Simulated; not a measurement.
Input

```yaml
crystal:
  lattice:
    - [3.2318821451, 0.0, 0.0]
    - [-1.6159410725, 2.7988920397, 0.0]
    - [0.0, 0.0, 5.1741041053]
  atoms:
    - { symbol: Zr, position: [0.3333333333, 0.6666666667, 0.25] }
    - { symbol: Zr, position: [0.6666666667, 0.3333333333, 0.75] }
hamiltonian:
  xc: pbe
  pseudopotentials:
    kind: paw
    paw:
      Zr: "pseudopotentials/Zr.paw"
basis:
  ecutwfc: 420
  fft_grid_basis: typed
kpoints:
  mp_grid: { grid: [11, 11, 6], shift: [0, 0, 0] }
magnetization:
  spin_polarized: false
scf:
  occupations: { method: fermi_dirac, width: 0.2 }
  lower_state_search: "off"
output:
  stress: true
  write_density: true
  write_potential: true
  elf: true
  volumetric_format: npy
```

and its output:

```
band count auto-derived: 17 (N_el = 24.0; filled up to band 12; 16 by the electrons, moments and atoms)
Engine: dft, x86_64-unknown-linux-gnu
Pseudopotentials: kind: paw
Pseudopotential: Zr, paw, valence charge 12, recommended cutoff 420 eV (normal) 
Functional definition: PBE
  parameter kappa = 0.804
  parameter beta = 0.06672455060314922
  exchange = pbe_x(kappa = kappa, mu = beta*pi^2/3)
  correlation = pbe_c(beta = beta)
Crystal: 2 atoms, lattice volume = 46.803 Å³
Basis set: ecut = 420 eV, 941 PW (Γ)
Bands: 17, of which v1, the nominal top of the filled ones, is band 12 counted from 1 (11 counted from 0)
Symmetry: 24 space group operations
Space group: P63/mmc (ITA 194), of the structure as read, at distance tolerance 3.6e-5 Å
k-points: 64 of 726
Non-local potential: Zr, projectors of the file, l = 0: 3, l = 1: 2, l = 2: 2, l = 3: 2
PAW form: soft (Blöchl's): semilocal exchange-correlation on the pseudo side does not see the compensation charge
PAW one-centre angular grid: Zr, 590 points (default); XC on 64 Gauss nodes
Initial density: superposition of atomic densities (neutral atoms: chi_scale 0, normalization atom), corrected by the library's trained network
Initial wavefunctions: pseudopotential atomic-orbital guess
Functional: x = pbe(κ = 0.804, μ = 0.2195149727645171), c = pbe(β = 0.06672455060314922)
SCF iter   1: F=—  HF=-8367.820072 eV  |F-HF|=—  |Δ(HF+E_count)|=         —  Δρ=2.18e-3  dr2=8.85e-4  ethr=1.77e-3  ⟨swp⟩=4.9  Hψ=4469  notcnv=0
SCF iter   2: F=—  HF=-8367.819120 eV  |F-HF|=—  |Δ(HF+E_count)|=   9.53e-4  Δρ=1.34e-3  dr2=3.67e-4  ethr=3.69e-6  ⟨swp⟩=2.4  Hψ=2452  notcnv=0
SCF iter   3: F=—  HF=-8367.819398 eV  |F-HF|=—  |Δ(HF+E_count)|=   2.78e-4  Δρ=3.25e-4  dr2=2.81e-5  ethr=1.53e-6  ⟨swp⟩=2.1  Hψ=1827  notcnv=0
SCF iter   4: F=—  HF=-8367.819390 eV  |F-HF|=—  |Δ(HF+E_count)|=   8.08e-6  Δρ=1.40e-4  dr2=5.60e-6  ethr=1.17e-7  ⟨swp⟩=2.6  Hψ=1901  notcnv=0
iter 5 did not close the SCF: its close was put off for the readings that it lacked (scf_convergence_deferred on its scf_iter line)
SCF iter   5: F=-8367.819389 eV  HF=-8367.819389 eV  |F-HF|=3.03e-9  |Δ(HF+E_count)|=   1.18e-6  Δρ=1.28e-5  dr2=5.87e-8  ethr=2.33e-8  ⟨swp⟩=2.0  Hψ=1745  notcnv=0
SCF iter   6: F=-8367.819389 eV  HF=-8367.819389 eV  |F-HF|=2.54e-9  |Δ(HF+E_count)|=   7.36e-9  Δρ=4.80e-6  dr2=5.68e-9  ethr=2.44e-10  ⟨swp⟩=5.1  Hψ=6710  notcnv=0
SCF 1 converged in 6 iterations: F = -8367.819389 eV  dr2 = 5.68e-9
SCF converged after 6 iterations
Free energy (F): -8367.819389 eV
Harris-Foulkes:  -8367.819389 eV  (|F-HF|=2.54e-9)
Internal energy: -8367.495837 eV  (E = F + TS)
E sigma→0 (E₀):  -8367.657613 eV
Entropy (-TS):   -0.323551 eV (-161.776 meV/atom)
Fermi energy:    13.852984 eV
--- Per-component energies (eV) ---
  E_band       = -195.318741
  E_kinetic    = 665.221664
  E_local      = -1259.025140  (includes V_loc(G=0)·N_el)
  E_nonlocal   = 161.162984
  E_hartree    = 389.826040
  E_xc         = -322.804352
  E_vxc        = -381.169379  (∫ρ·V_xc dr)
  E_paw        = -5908.276591  (= ΣΔE_a)
  E_vpaw       = -161.159194  (= ΣTr[D̂ρ^β])
  E_aug_tail   = 0.000049  (compensation charges beyond the density's cutoff)
  E_ewald      = -2093.600492
  E_smearing   = -0.323551  (= −TS)
  E_closure    = 0.000000  (closes the sum)
  Σ components = -8367.819389   (vs F -8367.819389, Δ=0.00e0)
--- Stress (GPa, compression-positive) ---
        0.174537      -0.000000       0.000000
       -0.000000       0.174537       0.000000
        0.000000       0.000000       0.898707
  P = ⅓ Tr σ = 0.4159 GPa (4.159 kbar)
--- Band table (eV; the first three rows and the last of 64) ---
  k-point 0: bands = ["-34.8903", "-34.7416", "-13.3979", "-12.5578", "-12.5578", "-12.4221", "-12.4221", "-12.4154", "8.2830", "10.9045", "14.7932", "14.7932", "14.9016", "15.0418", "15.4690", "15.4690", "16.0979"]
  k-point 1: bands = ["-34.8805", "-34.7517", "-13.3361", "-12.5488", "-12.5488", "-12.4857", "-12.4312", "-12.4312", "8.5107", "10.8774", "14.6491", "14.6927", "14.6927", "14.7280", "15.3079", "15.3079", "16.4241"]
  k-point 2: bands = ["-34.8536", "-34.7793", "-13.1645", "-12.6742", "-12.5242", "-12.5242", "-12.4563", "-12.4563", "9.1375", "10.6379", "14.0429", "14.3152", "14.6107", "14.6107", "14.9799", "14.9799", "17.1264"]
  k-point 63: bands = ["-34.7222", "-34.7222", "-13.1976", "-13.1976", "-12.9374", "-12.9374", "-12.5797", "-12.5797", "12.1959", "12.1959", "12.9683", "12.9683", "13.8601", "13.8601", "15.9694", "15.9694", "18.3875"]
```

Command:

```sh
dft run input.yaml --threads 1 --pin off --max-ram 3584MiB --backend cpu --events-out ev --progress --plain --runs-dir out
```

On 1 thread of Intel(R) Xeon(R) Platinum 8259CL CPU @ 2.50GHz (Skylake/Cascade Lake) (shared host) this took about 5.1 s of wall time and 5.1 s of CPU time.
